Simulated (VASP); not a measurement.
# NaH: convergence, forces in the RPA

NaH, P1 (no. 1), 2 atoms in the cell. PBE, RPA forces; PAW potentials Na_sv_GW, H_GW (PBE set). VASP 6.6.1.

Wanted: RPA forces within 0.02 eV/Å.

POSCAR:
```
NaH
1.0
    0.0000000000      2.4400000000      2.4400000000
    2.4400000000      0.0000000000      2.4400000000
    2.4400000000      2.4400000000      0.0000000000
Na H
1 1
Direct
   -0.0187210000      0.0228060000      0.0160610000
    0.4668300000      0.5164870000      0.5214060000
```

The series start from Plane-wave cutoff ENCUT (eV): 400; k mesh: 2x2x2; Frequency points NOMEGA: 10; FFT grid for exchange (PRECFOCK): Normal; NTAUPAR: by MAXMEM. Each series keeps the choices made before it, and each single choice may use up half of a tolerance. Times cover all steps of a run.

## Plane-wave cutoff ENCUT (eV)

| Plane-wave cutoff ENCUT (eV) | RPA forces, largest deviation (eV/Å) | Time (s) |
|---|---|---|
| 300 | 0.001 | 100 |
| 350 | 0.001 | 119 |
| 400 | 0.001 | 185 |
| 450 | 0.001 | 237 |
| 500 (reference) | 0.000 | 355 |

Chosen: 300, the loosest value from which every tighter one stays within half of the tolerance.

## k mesh

| k mesh | RPA forces, largest deviation (eV/Å) | Time (s) |
|---|---|---|
| 1x1x1 | 0.023 | 61 |
| 2x2x2 | 0.002 | 100 |
| 3x3x3 (reference) | 0.000 | 301 |

Chosen: 2x2x2.

## Frequency points NOMEGA

| Frequency points NOMEGA | RPA forces, largest deviation (eV/Å) | Time (s) |
|---|---|---|
| 4 | 0.003 | 65 |
| 6 | 0.000 | 88 |
| 8 | 0.000 | 87 |
| 10 | 0.000 | 100 |
| 14 (reference) | 0.000 | 123 |

Chosen: 4.

## FFT grid for exchange (PRECFOCK)

| FFT grid for exchange (PRECFOCK) | RPA forces, largest deviation (eV/Å) |
|---|---|
| Normal | 0.000 |
| Fast | 0.003 |

Chosen: Normal.

## NTAUPAR

| NTAUPAR | RPA forces, largest deviation (eV/Å) | Time (s) |
|---|---|---|
| by MAXMEM | 0.000 | 65 |
| 1 | 0.000 | 79 |
| 2 | 0.000 | 66 |

Chosen: by MAXMEM.

## All choices together

| Input | RPA forces, largest deviation (eV/Å) | Time (s) |
|---|---|---|
| defaults (naive) | 0.163 | 114 |
| chosen settings | 0.002 | 65 |
| reference settings throughout | 0.000 | 1624 |

The tolerance is met.

Values of the reference run: RPA forces: -0.002067, -0.0186, -0.04279, 0.00225, 0.0188, 0.04323 eV/Å.

## The input

INCAR.step1:
```
  ISMEAR = 0
  SIGMA = 0.05
  EDIFF = 1E-8
  PREC = Accurate
  LASPH = True
  LREAL = False
  LCHARG = False
  ENCUT = 300
  GGA = PE
  LWAVE = True
  ALGO = Normal
```

INCAR.step2:
```
  ISMEAR = 0
  SIGMA = 0.05
  EDIFF = 1E-8
  PREC = Accurate
  LASPH = True
  LREAL = False
  LCHARG = False
  ENCUT = 300
  GGA = PE
  ALGO = RPAR
  LRPAFORCE = True
  LFOCKSTD = True
  NOMEGA = 4
  ISIF = 0
  PRECFOCK = Normal
  LWAVE = False
  MAXMEM = 3500
```

KPOINTS:
```
Automatic mesh
0
Gamma
  2 2 2
  0 0 0
```

Commands (each step's output is kept before the next begins):
```
cat potpaw_PBE.64/Na_sv_GW/POTCAR potpaw_PBE.64/H_GW/POTCAR > POTCAR
cp INCAR.step1 INCAR
mpirun -np 4 vasp_std > vasp.out
cp INCAR.step2 INCAR
mpirun -np 4 vasp_std > vasp.out
```

Limits: The plane-wave cutoff lies under the usual one for these potentials, so absolute numbers hold a basis-set error.

The chosen input took VASP 6.6.1 65 s on 4 cores (Intel Xeon Platinum 8488C (Sapphire Rapids)), a shared host.
